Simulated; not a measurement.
# ThH₂

Level of theory: DFT, HSE06, scalar-relativistic, no spin polarisation; plane waves to 420 eV with PAW datasets, Γ-centred 8×8×8 mesh, 0.05 eV Gaussian smearing. The datasets are the program's generated set soft_2.

```yaml
crystal:
  lattice:
    - [-2.03161, 2.03161, 2.42934]
    - [2.03161, -2.03161, 2.42934]
    - [2.03161, 2.03161, -2.42934]
  atoms:
    - { symbol: Th, position: [0.00000, 0.00000, 0.00000] }
    - { symbol: H, position: [0.75000, 0.25000, 0.50000] }
    - { symbol: H, position: [0.25000, 0.75000, 0.50000] }
```

The start was a prototype's sites filled with these elements; the Crystallography Open Database holds the compound in this structure.

At this volume the pressure is 0.24 GPa; it isn't quite the equilibrium of this level of theory.

The cell has space group I4/mmm (read at 0.01 Å). In it the stress is 0.29, 0.29, 0.15, 0.00, 0.00, 0.00 GPa, so the shape isn't fully relaxed, and the largest force component 0.000 eV/Å. Each change below starts from this cell, without further relaxation. Stress is in GPa, positive in compression, in the order xx, yy, zz, yz, xz, xy; energies are counted from the cell above and are free energies with the smearing's entropy, which match forces and stress in a metal.

Question: One atom was moved along a Cartesian axis, and these forces appeared. Which atom, and about how far?
| atom | Fx (eV/Å) | Fy | Fz |
| --- | --- | --- | --- |
| Th1 | 0.000 | 0.068 | -0.002 |
| H2 | 0.000 | -0.076 | 0.002 |
| H3 | 0.000 | 0.007 | 0.000 |

Answer: Atom 2 (H) is moved by 0.02 Å along y; the energy changes by 0.8 meV per cell.

Question: What stress follows from an engineering strain of 2 % in zz, atoms carried along?

Answer: -1.40, -1.40, -1.61, 0.00, 0.00, 0.00 GPa; the energy changes by 3.8 meV per cell.
The change of the stress over the strain gives a clamped-atom stiffness of about 88 GPa for this component, a secant value that lies under the elastic constant in tension and over it in compression, by several per cent for each per cent of strain.

For elements this heavy, spin–orbit coupling would shift levels and gaps; it isn't included here. Pressures of hybrids are less tightly converged. For a metal under a hybrid functional this mesh is coarse. The relaxed cell is 5 % smaller in volume than the cell of this structure in the Crystallography Open Database (14.09 Å³/atom, 1952).

Run times: 3 timed runs behind this (HSE06 single point; inputs of 3 atoms) needed 64 s to 6.5 min of wall time each, on 4 threads of Arm Neoverse N1. Launch command: `dft run input.yaml --threads 4 --pin off --max-ram 8192MiB --backend cpu --events-out ev --progress --plain --runs-dir out`. The hosts were shared, and the program was a development build.
